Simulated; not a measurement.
## Property card for MgZn$_{3}$O$_{4}$

The calculation used an electronic-structure code, DFT PBE, scalar-relativistic, plane waves, PAW.

Plane waves to 420 eV, a k mesh through Γ of 6×6×6 on the computed 8-atom cell and Gaussian smearing (0.02 eV); no spin polarisation.

The structure is relaxed at this level of theory with its symmetry kept, and needn't be the ground state of this composition.

```yaml
crystal:
  lattice:
    - [4.31330, 0.00000, 0.00000]
    - [0.00000, 4.31330, 0.00000]
    - [0.00000, 0.00000, 4.31330]
  atoms:
    - { symbol: Mg, position: [0.00000, 0.00000, 0.00000] }
    - { symbol: Zn, position: [0.50000, 0.00000, 0.50000] }
    - { symbol: Zn, position: [0.50000, 0.50000, 0.00000] }
    - { symbol: Zn, position: [0.00000, 0.50000, 0.50000] }
    - { symbol: O, position: [0.00000, 0.50000, 0.00000] }
    - { symbol: O, position: [0.50000, 0.50000, 0.50000] }
    - { symbol: O, position: [0.00000, 0.00000, 0.50000] }
    - { symbol: O, position: [0.50000, 0.00000, 0.00000] }
```

(1) Formation energy from the elements' standard states (uncorrected)?

(2) Kohn–Sham band gap?

(3) Orbital (Löwdin) character of the top 1 eV of the valence band?

(4) Orbital (Löwdin) character of the lowest 1 eV of the conduction band?

(5) Electron masses at the edge by direction of the standard setting (m_e; one valley, along these axes only; no spin-orbit coupling)?

(6) Hole masses at the edge by direction of the standard setting (m_e; one valley, along these axes only; no spin-orbit coupling)?

(7) Bader charge by site (e)?

## Answers

(1) -1.630 eV/atom.

(2) 1.04 eV, indirect from R to Γ.

(3) O 2p 79 %, Zn 3d 18 %.

(4) Zn 4s 49 %, O 2s 28 %, O 2p 15 %.

(5) x: 0.19; y: 0.19; z: 0.19.

(6) x: 6.5, 0.55, 0.55; y: 6.5, 0.55, 0.55; z: 6.5, 0.55, 0.55.

(7) Mg (1 in the cell) 1.73, Zn (3 in the cell) 1.25, O (3 in the cell) -1.40, O (1 in the cell) -1.26.

Another cell of MgZn3O4 relaxed alike, in P-43m, lies 88 meV/atom lower, so this cell isn't the stable form at this level.

The cell was found from a structure generator's guess, not taken from experiment. Kohn–Sham gaps at this level usually fall short of measured ones. Löwdin shares on free-atom orbitals overweight diffuse shells in the empty bands.

Wall-clock times with 8 atoms in the input, where recorded: PBE cell relaxation (2 runs), 5 to 15 s each; PBE single point, 44 s. They ran on one thread of Intel Xeon 6975P-C (Granite Rapids). Launch command: `dft run input.yaml --threads 1 --pin off --max-ram 2560MiB --backend cpu --events-out ev --progress --plain --runs-dir out`. This isn't a like-for-like benchmark. The hosts were shared with other jobs. The program was a development build.
